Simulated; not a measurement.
Structure: AlGa3P4, ordered on the zincblende lattice (P-43m) with 8 atoms a cell, at its r2SCAN minimum. Al is surrounded by 4 P at 2.36 Å; P is surrounded by 1 Al at 2.36 Å and 3 Ga at 2.36 Å; Ga is surrounded by 4 P at 2.36 Å.

Space group P-43m (No. 215). a = 5.459 Å, b = 5.459 Å, c = 5.459 Å, α = 90.00°, β = 90.00°, γ = 90.00°
```json
{"atom": "Al", "site": "1a", "symmetry": "-43m", "x": "0.0000", "y": "0.0000", "z": "0.0000"}
{"atom": "P", "site": "4e", "symmetry": ".3m", "x": "0.2500", "y": "0.2500", "z": "0.2500"}
{"atom": "Ga", "site": "3c", "symmetry": "-42.m", "x": "0.5000", "y": "0.5000", "z": "0.0000"}
```

The questions ask for values computed with a plane-wave code on this geometry. Note: simulated data, non-magnetic, for a generated structure that need not be the stable one.

Given (6×6×6 mesh): With PBE the valence top lies at Γ and the conduction bottom at Γ–X (0.20 of the way from Γ), 1.62 eV higher; the smallest vertical gap, at Γ–X (0.10 of the way from Γ), is 1.67 eV.

Q: Estimate the gap with PBE+SOC on 6×6×6.

A: With PBE+SOC the valence top lies at Γ and the conduction bottom at Γ–X (0.23 of the way from Γ), 1.59 eV higher; the smallest vertical gap, at Γ, is 1.64 eV. The gap differs by -0.03 eV from PBE's.

Q: What does HSE06 give for the gap (4×4×4 mesh)?

A: HSE06 gives an indirect gap of 2.29 eV, from Γ to Γ–X (0.23 of the way from Γ); the least direct gap is 2.31 eV at Γ. The gap differs by +0.67 eV from PBE's.

Q: How does the gap change from PBE to PBE0 (4×4×4)?

A: The PBE0 gap is indirect, 2.95 eV (Γ to Γ–X (0.23 of the way from Γ)), below the direct gap of 2.97 eV at Γ. The gap differs by +1.33 eV from PBE's.

Only the levels marked +SOC include spin-orbit coupling.

Where an edge lies off the special points, it is a point of the mesh or the k point where a search put PBE's edge or least direct gap, reused for the other functionals, whose own edges may lie a little apart.

The meshes of the hybrids are coarse, so their gaps aren't converged to the digits shown.

Time and hardware: 6 timed runs behind this (inputs of 8 atoms) needed 2.3 to 42 s of wall time each (median 6.4 s), on 4 threads of AMD EPYC 9R45 (Zen 5). Of these: PBE band structure, 2.3 s; PBE relaxation, 3.5 s; r2SCAN relaxation, 5.3 s; PBE0 single point, 42 s; HSE06 single point, 42 s. Launch command: `dft run input.yaml --threads 4 --pin off --max-ram 6451MiB --backend cpu --events-out ev --progress --plain --runs-dir out`. This isn't a like-for-like benchmark. The hosts were shared, and the program was a development build.
